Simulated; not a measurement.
Recipe of this trial structure of B4N: 4-, 5-connected net, elements by coordination (C2/m, No. 12). Lengths were set from tabulated atomic sizes, so they are only a guess.

```yaml
crystal:
  lattice:
    - [2.08286, -1.47348, 0.00000]
    - [2.08286, 1.47348, 0.00000]
    - [-1.08207, 0.00000, 3.16832]
  atoms:
    - { symbol: B, position: [0.15750, 0.15750, 0.65500] }
    - { symbol: B, position: [0.84250, 0.84250, 0.34500] }
    - { symbol: B, position: [0.66370, 0.66370, 0.67500] }
    - { symbol: B, position: [0.33630, 0.33630, 0.32500] }
    - { symbol: N, position: [0.50000, 0.50000, 0.00000] }
```

Level of theory: DFT PBE, scalar-relativistic, plane waves, PAW. Cutoff 420 eV, Gaussian smearing, Γ-centred meshes. Cell and atoms relax first on a coarse mesh and then on a finer one. In between, the cell is made exact in the group found at 0.06 Å. In metals the finer mesh still leaves noise of several meV/atom or more. The steps can't lower the symmetry of their start. No spin polarisation in the relaxation; trial moments died out in a coarse test.

A guess keeps its type if space group and coordination stay and the shape of the cell changes little (axis ratios within about 15 %, angles within 6°); the volume may change.

Question: Does it keep its structure type, or change into something else?

Answer: It doesn't keep its type. The symmetry goes from C2/m (No. 12) to R-3m (No. 166). The volume per atom grows by 106.9 %, from 3.9 to 8.0 Å³. The shortest distance goes from 1.39 Å (B–B) to 1.33 Å (B–N). Counting neighbours within 15 % of an atom's shortest distance, the start has B 5, N 4 and the end B 1/4, N 2. In detail, at the end around B on its first site lie 1 B at 1.62 Å, 3 B at 1.80 Å and 3 B at 2.00 Å; around B on its second site lie 1 N at 1.33 Å, 1 B at 1.62 Å and 3 B at 2.00 Å; N is surrounded by 2 B at 1.33 Å.

```
B N
1.0
     1.47772    0.85316    5.31815
    -1.47772    0.85316    5.31815
     0.00000   -1.70633    5.31815
B N
4 1
Direct
  0.18470 0.18470 0.18470
  0.81530 0.81530 0.81530
  0.91684 0.91684 0.91684
  0.08316 0.08316 0.08316
  0.00000 0.00000 0.00000
```

Energies over the elements count from the elements' standard structures at the same level (N₂ as a molecule), with no fitted energy shifts.

Question: At what energy does it end?

Answer: +0.10 eV/atom. It can't be a ground state, since the elements alone are lower.

The last run used a 12×12×12 mesh for its 5-atom cell and Gaussian smearing of 0.10 eV. Symmetry constrained the relaxation, so the result can be a saddle point.

In counts of neighbours, a slash parts the counts of unlike sites.

Wall-clock times with 5 atoms in the input, where recorded: PBE single point (3 runs), 2.8 to 10 s each; PBE cell relaxation (2 runs), 50 s to 3.9 min each. They ran on one thread of Arm Neoverse V1. Launch command: `dft run input.yaml --threads 1 --pin off --max-ram 2560MiB --backend cpu --events-out ev --progress --plain --runs-dir out`. The times give a sense of scale, and aren't a controlled comparison. The hosts were shared with other jobs. The program was a development build.
